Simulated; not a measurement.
The elements of this relaxed trial crystal are hidden behind letters.

```
lattice vectors (Å)
  -2.9414    2.9414    4.8432
   2.9414   -2.9414    4.8432
   2.9414    2.9414   -4.8432
fractional positions
X 0.7024 0.7024 0.0000
X 0.2976 0.2976 0.0000
Z 0.2500 0.7500 0.5000
Z 0.7500 0.2500 0.5000
Z 0.0000 0.0000 0.0000
Q 0.5000 0.5000 0.0000
```

Method: DFT PBE, scalar-relativistic, plane waves, PAW. The final run on the 6-atom cell used 420 eV, a Γ-centred 10×10×10 mesh, 0.10 eV smearing and no spin polarisation.

| Quantity | Value |
| --- | --- |
| Space group | I4/mmm (No. 139) |
| Conventional cell | a = 5.883 Å, c = 9.686 Å |
| Volume per atom | 27.94 Å³ |
| Density | 5.76 g/cm³ |
| Formation energy | −1.14 eV/atom |
| Gap on the 10×10×10 mesh of the 6-atom cell | 0 eV (a metal) |

Energies are uncorrected and count from the elements' standard states at the same level.

Q: X is a d-block element of period 5, Z is a p-block element of period 5 and Q is a p-block element of period 2. Which elements are they?

A: X = Zr, Z = Te, Q = O, so the formula is Zr2Te3O. Density times volume gives a mean mass of 5.76 × 27.94/1.6605 = 96.9 u per atom, and this set has 96.9 u. Around Zr lie 1 O at 1.96 Å and 5 Te at 2.88–2.98 Å; around Te on a site of symmetry -4m2 lie 4 Zr at 2.98 Å; O is surrounded by 2 Zr at 1.96 Å; 1 more site not described. Other sets within the hints have nearly the same mass, so mass alone doesn't settle it; this one was computed.

Spin–orbit coupling, which can matter for Te, is left out. A later test with randomly moved atoms ended 4 meV/atom lower, in Cm at a loose tolerance, which is no clear verdict on its stability.

Wall-clock times with 6 atoms in the input, where recorded: PBE single point, 13 s; PBE cell relaxation (2 runs), 23 s to 1.9 min each. They ran on one thread of Intel Xeon 6975P-C (Granite Rapids). Launch command: `dft run input.yaml --threads 1 --pin off --max-ram 2560MiB --backend cpu --events-out ev --progress --plain --runs-dir out`. This isn't a like-for-like benchmark. The hosts were shared with other jobs. The program was a development build.
